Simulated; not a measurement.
All numbers below come from DFT PBE, scalar-relativistic, plane waves, PAW. Settings: cutoff 420 eV, Γ-centred meshes spaced at most about 0.3 Å⁻¹, and about 0.25 Å⁻¹ or finer for metals (2π included), Gaussian smearing. No spin polarisation.

Each guess is relaxed in cell and atoms at zero pressure, on a coarse mesh first where it starts far from rest and then on a converged one. The steps can't lower the symmetry of the start, but it can rise. Energies are static (0 K, no zero-point motion).

Two unrelaxed guesses for Ta₂H₃:

Guess 1.

Space group Pm-3m (No. 221). a = 3.985 Å, b = 3.985 Å, c = 3.985 Å, α = 90.00°, β = 90.00°, γ = 90.00°
```
atom  site  symmetry       x       y       z
  Ta    1b      m-3m  0.5000  0.5000  0.5000
  Ta    1a      m-3m  0.0000  0.0000  0.0000
   H    3d    4/mm.m  0.5000  0.0000  0.0000
```

Guess 2.

Space group P6/mmm (No. 191). a = 3.586 Å, b = 3.586 Å, c = 6.197 Å, α = 90.00°, β = 90.00°, γ = 120.00°
```csv
atom,site,symmetry,x,y,z
Ta,2e,6mm,0.0000,0.0000,0.2756
H,1b,6/mmm,0.0000,0.0000,0.5000
H,2c,-6m2,0.3333,0.6667,0.0000
```

Problem. Where do they end, and which end is lower?

Solution. Guess 1 ends lower, by 0.32 eV/atom. Guess 1: Pm-3m at 12.7 Å³/atom → Pm-3m at 9.1 Å³/atom; Guess 2: P6/mmm at 13.8 Å³/atom → P6/mmm at 9.9 Å³/atom. Counting H atoms around Ta (those within 1.25 times the shortest such distance or 1.15 times the sum of covalent radii, 1.27 where that leaves under three; a plus sign parts nearer from farther groups; a slash parts the counts of unlike sites), the end of guess 1 has Ta 6/12 and the end of guess 2 has Ta 1+6. End of guess 1. Conventional cell: a = 3.572 Å. Ta on its first site has 12 H at 2.53 Å and 8 Ta at 3.09 Å; Ta on its second site is surrounded by 6 H at 1.79 Å and 8 Ta at 3.09 Å; H has 2 Ta at 1.79 Å, 4 Ta at 2.53 Å and 8 H at 2.53 Å. End of guess 2. Conventional cell: a = 2.943 Å, c = 6.622 Å. Around Ta lie 1 H at 1.79 Å, 6 H at 2.28 Å and 7 Ta at 2.94–3.05 Å; around H on a site of symmetry 6/mmm lie 2 Ta at 1.79 Å; H on a site of symmetry -6m2 is surrounded by 3 H at 1.70 Å and 6 Ta at 2.28 Å.

Ends held by symmetry can be saddle points. Neither end is the lowest form computed: that has the La2O3 (A sesquioxide) type, space group P-3m1 (No. 164) and lies 0.40 eV/atom below the better end. Even the lowest of the cells shown lies +0.32 eV/atom against the elements. These runs have no spin–orbit coupling, which can matter for Ta. With hydrogen, zero-point motion can shift such differences by 10 meV/atom or more. Some types were kept out of the candidates beforehand, so the set may lack a known form.
